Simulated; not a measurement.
# CaF2 (rutile type): a single-point run

Wanted: a converged single-point run for CaF2 (rutile type), and a check of what comes out. The structure is shown as the input types it.

Program: an electronic-structure code. Level of theory: DFT, PBE, PAW with the program's default frozen-core files, scalar-relativistic. These are calculated values, not measurements.

## Step 1: The starting structure

It takes space group P4_2/mnm (No. 136, tetragonal). Conventional cell: a = 5.108 Å, b = 5.108 Å, c = 3.543 Å, α = 90.00°, β = 90.00°, γ = 90.00°. Ca (site symmetry mmm) has 6 F at 2.22 to 2.25 Å in its first shell of neighbours. F (site symmetry m2m) has 3 Ca at 2.22 to 2.25 Å in its first shell of neighbours.

Structure file:

```
Ca F
1.0
     5.10806    0.00000    0.00000
     0.00000    5.10806    0.00000
     0.00000    0.00000    3.54270
Ca F
2 4
Direct
  0.00000 0.00000 0.00000
  0.50000 0.50000 0.50000
  0.30718 0.30718 0.00000
  0.69282 0.69282 0.00000
  0.80718 0.19282 0.50000
  0.19282 0.80718 0.50000
```

## Step 2: Running it

input.yaml reads:

```yaml
crystal:
  lattice:
    - [5.1080572518, 0.0, 0.0]
    - [0.0, 5.1080572518, 0.0]
    - [0.0, 0.0, 3.5427017341]
  atoms:
    - { symbol: Ca, position: [0.0, 0.0, 0.0] }
    - { symbol: Ca, position: [0.5, 0.5, 0.5] }
    - { symbol: F, position: [0.3071822727, 0.3071822727, 0.0] }
    - { symbol: F, position: [0.6928177273, 0.6928177273, 0.0] }
    - { symbol: F, position: [0.8071822727, 0.1928177273, 0.5] }
    - { symbol: F, position: [0.1928177273, 0.8071822727, 0.5] }
kpoints:
  mp_grid: { grid: [7, 7, 10] }
scf:
  occupations: { method: fixed }
  max_iter: 80
hamiltonian:
  xc: pbe
  pseudopotentials: { kind: paw }
output:
  forces: true
  stress: true
  eigenvalues: true
  populations: true
```

Started as:

```
dft run input.yaml --threads 2 --pin off --max-ram 5120MiB --backend cpu --events-out ev --progress --plain --runs-dir out
```

What happens when this is run?

This run ends as converged. That alone doesn't make the input a sound one.

Fixed occupations are right only where a gap separates filled from empty bands at every k-point. This system has one (7.02 eV on the mesh), so they are sound here.

The occupations need no remedy; a run with other occupations serves as a check.

Timing: of two timed runs behind this (inputs of 6 atoms), the shorter needed 9.2 s of wall time and the longer 11 s, on 2 threads of Intel Xeon at 2.5 GHz (Skylake/Cascade Lake). The hosts were shared with other jobs. The program was a development build.
